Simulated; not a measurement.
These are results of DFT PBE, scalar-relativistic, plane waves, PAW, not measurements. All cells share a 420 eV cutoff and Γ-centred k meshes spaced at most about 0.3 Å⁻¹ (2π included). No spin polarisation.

These are static total energies at zero pressure.

Compare these two cells of HfSn3Se8, each relaxed at this level.

A.

```cif
data_structure
_symmetry_space_group_name_H-M 'C2/m'
_symmetry_Int_Tables_number 12
_cell_length_a 13.3583
_cell_length_b 7.7119
_cell_length_c 9.7493
_cell_angle_alpha 90.000
_cell_angle_beta 133.172
_cell_angle_gamma 90.000
_cell_volume 732.48
loop_
_atom_site_label
_atom_site_type_symbol
_atom_site_symmetry_multiplicity
_atom_site_Wyckoff_symbol
_atom_site_fract_x
_atom_site_fract_y
_atom_site_fract_z
_atom_site_occupancy
Hf1 Hf 2 a 0.00000 0.00000 0.00000 1
Sn1 Sn 4 e 0.75000 0.25000 0.00000 1
Sn2 Sn 2 b 0.00000 0.50000 0.00000 1
Se1 Se 8 j 0.03049 0.24601 0.22502 1
Se2 Se 4 i 0.77632 0.50000 0.22463 1
Se3 Se 4 i 0.77783 0.00000 0.22273 1
```

B.

```cif
data_structure
_symmetry_space_group_name_H-M 'C2/m'
_symmetry_Int_Tables_number 12
_cell_length_a 15.6868
_cell_length_b 3.8414
_cell_length_c 13.4125
_cell_angle_alpha 90.000
_cell_angle_beta 116.311
_cell_angle_gamma 90.000
_cell_volume 724.50
loop_
_atom_site_label
_atom_site_type_symbol
_atom_site_symmetry_multiplicity
_atom_site_Wyckoff_symbol
_atom_site_fract_x
_atom_site_fract_y
_atom_site_fract_z
_atom_site_occupancy
Hf1 Hf 2 a 0.00000 0.00000 0.00000 1
Sn1 Sn 4 i 0.00337 0.50000 0.75253 1
Sn2 Sn 2 c 0.00000 0.00000 0.50000 1
Se1 Se 4 i 0.88528 0.00000 0.10487 1
Se2 Se 4 i 0.38861 0.00000 0.86261 1
Se3 Se 4 i 0.88885 0.00000 0.61180 1
Se4 Se 4 i 0.88528 0.50000 0.35919 1
```

Task: Which placement of the atoms is lower in energy, and by how much?

Result: B is lower, by 15 meV/atom. The two share one framework of sites and differ in which element sits where. A has Hf and Sn ordered on cadmium iodide sites, space group C2/m (No. 12), 30.5 Å³/atom and a gap of 0.25 eV on its mesh; B has Hf and Sn ordered on cadmium iodide sites, space group C2/m (No. 12), 30.2 Å³/atom and a gap of 0.07 eV. Counting Se atoms around Hf and Sn (those within 1.25 times the shortest such distance or 1.15 times the sum of covalent radii, 1.27 where that leaves under three), A and B both have Hf 6, Sn 6. Both come from invented guesses. Shaken at random and relaxed again, A came back. The lowest form computed isn't among them: it has Hf and Sn ordered on cadmium iodide sites, space group P-3m1 (No. 164), 29.9 Å³/atom and lies 26 meV/atom below the best shown.

Weakly bound directions are ill-defined at this level, which has no dispersion term (C2/m at 30.5 Å³/atom, C2/m at 30.2 Å³/atom), and this can change margins and order among such cells. These runs have no spin–orbit coupling, which can matter for Hf. Kohn–Sham gaps at this level usually fall short of measured ones. Cells without such a test can be saddle points.
